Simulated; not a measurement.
Stability checks on a candidate for Ta2TiSi3

The cell was found from a structure generator's guess, not taken from experiment.

Computed with DFT PBE, scalar-relativistic, plane waves, PAW. Plane waves to 420 eV, a 10×10×6 mesh through Γ for the 6-atom cell and 0.10 eV Gaussian smearing; no spin polarisation.

```xyz
6
Lattice="3.5120 0.0000 0.0000 0.0000 3.5120 0.0000 0.0000 0.0000 7.4054" Properties=species:S:1:pos:R:3 pbc="T T T"
Ti    0.0000    0.0000    0.0000
Ta    0.0000    1.7560    4.6100
Ta    1.7560    0.0000    2.7954
Si    0.0000    1.7560    1.9389
Si    1.7560    0.0000    5.4666
Si    1.7560    1.7560    0.0000
```

Energies over the elements count from the elements' standard structures at the same level, with no fitted energy shifts.

**Question.** These tests were run: energy against the elements; phonons on a 2×2×1 q mesh. What do they show?

**Answer.**

| test | result |
| --- | --- |
| energy against the elements | −0.54 eV/atom |
| phonons on a 2×2×1 q mesh | imaginary modes down to 141i cm⁻¹ |

It fails one test: phonons on a 2×2×1 q mesh. So it isn't even a local minimum.

Spin–orbit coupling, which can matter for Ta, is left out. The run for the phonons used a 10×10×6 k mesh and Fermi–Dirac smearing of 0.15 eV.

Wall time of the runs, where recorded: PBE single point (2 runs, 6 atoms), 5 to 22 s each; PBE cell relaxation (3 runs, 6 atoms), 28 s to 5.9 min each; PBE phonon run, 25 min. They ran on one thread of Arm Neoverse V1. Each time covers all that its run computed. The hosts were shared with other jobs. The program was a development build.
